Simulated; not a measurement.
input.yaml

```yaml
crystal:
  lattice:
    - [2.2290535044, 0.0, 0.0]
    - [0.0, 2.2290535044, 0.0]
    - [0.0, 0.0, 2.2290535044]
  atoms:
    - { symbol: Mn, position: [0.0, 0.0, 0.0] }
hamiltonian:
  xc: r2scan
  pseudopotentials:
    kind: paw
    paw:
      Mn: "pseudopotentials/Mn.paw"
basis:
  ecutwfc: 500
  fft_grid_basis: typed
kpoints:
  mp_grid: { grid: [16, 16, 16], shift: [0, 0, 0] }
magnetization:
  spin_polarized: false
scf:
  occupations: { method: fermi_dirac, width: 0.1 }
  lower_state_search: "off"
output:
  stress: true
```

Terminal output

```
Engine: dft, x86_64-unknown-linux-gnu
Pseudopotentials: kind: paw
Pseudopotential: Mn, paw, valence charge 15, recommended cutoff 500 eV (meta_gga) 
Functional definition: r2SCAN
  parameter k0 = 0.174
  parameter k1 = 0.065
  parameter a1 = 4.9479
  exchange = r2scan_x(k0 = k0, k1 = k1, a1 = a1)
  correlation = r2scan_c
Crystal: 1 atoms, lattice volume = 11.075 Å³
Basis set: ecut = 500 eV, 257 PW (Γ), exchange–correlation on 72×72×72 points (64 copies of the dense FFT grid, shifted against one another)
Bands: 12, of which v1, the nominal top of the filled ones, is band 8 counted from 1 (7 counted from 0)
Symmetry: 48 space group operations
Space group: Pm-3m (ITA 221), of the structure as read, at distance tolerance 2.2e-5 Å
k-points: 165 of 4096
Non-local potential: Mn, projectors of the file, l = 0: 3, l = 1: 2, l = 2: 3, l = 3: 1
PAW form: soft (Blöchl's): semilocal exchange-correlation on the pseudo side does not see the compensation charge
PAW frozen core: Mn, regenerated for the run's functional (the file was generated under x = pbe(κ = 0.804, μ = 0.2195149727645171), c = pbe(β = 0.06672455060314922))
PAW one-centre angular grid: Mn, 590 points (default); XC on 160 Gauss nodes
Initial density: superposition of atomic densities (neutral atoms: chi_scale 0, normalization atom), corrected by the library's trained network
Initial wavefunctions: pseudopotential atomic-orbital guess
Functional: x = r2scan, c = r2scan; τ floored in thin density (d = 2e-4 eV/Å³)
SCF iter   1: F=-3902.545435 eV  HF=-3902.489633 eV  |F-HF|=5.58e-2  |Δ(HF+E_count)|=         —  Δρ=1.49e-2  dr2=8.70e-3  dr2_τ=6.76e-2  ethr=1.77e-3  ⟨swp⟩=4.3  Hψ=10267  notcnv=0
SCF iter   2: F=-3902.555031 eV  HF=-3902.555529 eV  |F-HF|=4.98e-4  |Δ(HF+E_count)|=   6.59e-2  Δρ=9.11e-3  dr2=3.48e-3  dr2_τ=1.10e-4  ethr=5.80e-5  ⟨swp⟩=2.1  Hψ=5380  notcnv=0  defer=4
SCF iter   3: F=-3902.556351 eV  HF=-3902.555873 eV  |F-HF|=4.78e-4  |Δ(HF+E_count)|=   3.44e-4  Δρ=4.47e-3  dr2=3.28e-4  dr2_τ=4.70e-5  ethr=2.32e-5  ⟨swp⟩=2.4  Hψ=3894  notcnv=0  defer=4
SCF iter   4: F=-3902.556413 eV  HF=-3902.556452 eV  |F-HF|=3.92e-5  |Δ(HF+E_count)|=   5.79e-4  Δρ=8.95e-4  dr2=5.53e-5  dr2_τ=1.57e-6  ethr=2.18e-6  ⟨swp⟩=2.2  Hψ=3337  notcnv=0  defer=4
SCF iter   5: F=-3902.556443 eV  HF=-3902.556442 eV  |F-HF|=3.44e-7  |Δ(HF+E_count)|=   9.54e-6  Δρ=1.25e-4  dr2=5.44e-7  dr2_τ=1.62e-8  ethr=3.69e-7  ⟨swp⟩=2.7  Hψ=3040  notcnv=0  defer=4
SCF iter   6: F=-3902.556443 eV  HF=-3902.556443 eV  |F-HF|=7.90e-8  |Δ(HF+E_count)|=   5.00e-7  Δρ=5.11e-5  dr2=1.64e-7  dr2_τ=2.37e-9  ethr=6.67e-10  ⟨swp⟩=4.7  Hψ=6585  notcnv=0
SCF iter   7: F=-3902.556443 eV  HF=-3902.556443 eV  |F-HF|=4.71e-10  |Δ(HF+E_count)|=   4.17e-9  Δρ=4.72e-6  dr2=1.36e-9  dr2_τ=5.65e-11  ethr=6.67e-10  ⟨swp⟩=4.0  Hψ=6408  notcnv=0
SCF 1 converged in 7 iterations: F = -3902.556443 eV  dr2 = 1.36e-9
SCF converged after 7 iterations
Free energy (F): -3902.556443 eV
Harris-Foulkes:  -3902.556443 eV  (|F-HF|=4.71e-10)
Internal energy: -3902.504382 eV  (E = F + TS)
E sigma→0 (E₀):  -3902.530412 eV
Entropy (-TS):   -0.052061 eV (-52.061 meV/atom)
Fermi energy:    19.950595 eV
--- Per-component energies (eV) ---
  E_band       = -184.899173
  E_kinetic    = 311.948852
  E_local      = -1674.061277  (includes V_loc(G=0)·N_el)
  E_nonlocal   = 241.191201
  E_hartree    = 701.208654
  E_xc         = -111.619652
  E_vxc        = -164.734683  (∫ρ·V_xc dr)
  E_paw        = -1308.888920  (= ΣΔE_a)
  E_vpaw       = -313.095809  (= ΣTr[D̂ρ^β])
  E_aug_tail   = -0.000004  (compensation charges beyond the density's cutoff)
  E_vtau       = 11.437154  (kinetic-family band-sum trace: ∫τ·v_τ [+ j·A + Jᵃ·Aᵃ] dr)
  E_ewald      = -2062.000192
  E_core_change = -0.283043  (= ΣΔE_core)
  E_smearing   = -0.052061  (= −TS)
  E_closure    = -0.000000  (closes the sum)
  Σ components = -3902.556443   (vs F -3902.556443, Δ=0.00e0)
--- Stress (GPa, compression-positive) ---
       10.293677      -0.000000       0.000000
        0.000000      10.293677       0.000000
        0.000000       0.000000      10.293677
  P = ⅓ Tr σ = 10.2937 GPa (102.937 kbar)
```

Launched by

```sh
dft run input.yaml --threads 1 --pin off --max-ram 3584MiB --backend cpu --events-out ev --progress --plain --runs-dir out
```

On 1 thread of Intel(R) Xeon(R) Platinum 8259CL CPU @ 2.50GHz (Skylake/Cascade Lake) (shared host) this took about 5.1 s of wall time and 5 s of CPU time.
